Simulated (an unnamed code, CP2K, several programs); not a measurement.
Energy against volume for AlB₃Sb₄, ordered on the zincblende lattice (I-42m) with 8 atoms a cell, at fixed shape and fractional coordinates, computed by several methods (PBE and r2SCAN, where shown, with plane waves in the unnamed code); the cell shown is that of r2SCAN. With free coordinates or axes held, a curve is too stiff, and on another method's shape its minimum isn't the method's own volume. Space group I-42m (No. 121), tetragonal; a = 5.509 Å, c = 10.940 Å in the conventional setting, 20.75 Å³ an atom. B has 4 Sb at 2.34 Å; Sb has 3 B at 2.29–2.34 Å and 1 Al at 2.58 Å; B has 4 Sb at 2.29 Å; Al has 4 Sb at 2.58 Å. These are computed values for a spin-unpolarised cell that may be hypothetical; none is a measurement. Energies count from each curve's lowest point; fits are third-order Birch-Murnaghan.

Space group I-42m (No. 121). a = 5.509 Å, b = 5.509 Å, c = 10.940 Å, α = 90.00°, β = 90.00°, γ = 90.00°

| atom | site | symmetry | x | y | z |
| --- | --- | --- | --- | --- | --- |
| B | 4d | -4.. | 0.0000 | 0.5000 | 0.2500 |
| Sb | 8i | ..m | 0.2270 | 0.7730 | 0.3672 |
| B | 2b | -42m | 0.5000 | 0.5000 | 0.0000 |
| Al | 2a | -42m | 0.0000 | 0.0000 | 0.0000 |

PBE, on the shape of its own relaxed cell:
```
V (Å³/atom)  E (meV/atom)
     19.768         21.39
     20.399          5.13
     21.030          0.00
     21.661          4.32
     22.292         16.66
```
V₀ = 21.04 Å³ an atom and B₀ = 80 GPa.

Question: r2SCAN, on the shape of its own relaxed cell, gives
```tsv
V (Å³/atom)	E (meV/atom)
19.503	22.43
20.126	5.30
20.748	0.00
21.370	4.76
21.993	18.10
```
What equilibrium volume and bulk modulus follow?

Answer: V₀ = 20.75 Å³ an atom and B₀ = 86 GPa.

PBE/SZV (CP2K), on the shape of the cell shown:
```csv
V (Å³/atom),E (meV/atom)
18.258,160.12
19.503,50.52
20.748,2.56
21.993,0.00
23.238,30.88
```
V₀ = 21.44 Å³ an atom and B₀ = 84 GPa.

light PBE (260 eV, its own mesh), on the shape of the cell shown:
```
V (Å³/atom)  E (meV/atom)
     19.088         55.08
     19.918         16.38
     20.748          4.59
     21.578          0.00
     22.408         18.77
     23.238         39.59
```
The points scatter about a smooth fit, as a low cutoff and a light mesh can make them, so no fit is quoted.

PBE/DZVP (CP2K), on the shape of the cell shown:
```
V (Å³/atom)  E (meV/atom)
     18.258        135.37
     19.503         39.48
     20.748          0.00
     21.993          1.71
     23.238         33.44
```
V₀ = 21.30 Å³ an atom and B₀ = 78 GPa.

Wall-clock times with 8 atoms in the input, where recorded: PBE single point in the unnamed code (11 runs), 2.4 to 10 s each; r2SCAN single point in the unnamed code (5 runs), 19 to 25 s each. They ran on 2 threads of Arm Neoverse V1. The hosts were shared with other jobs. The unnamed code was a development build.
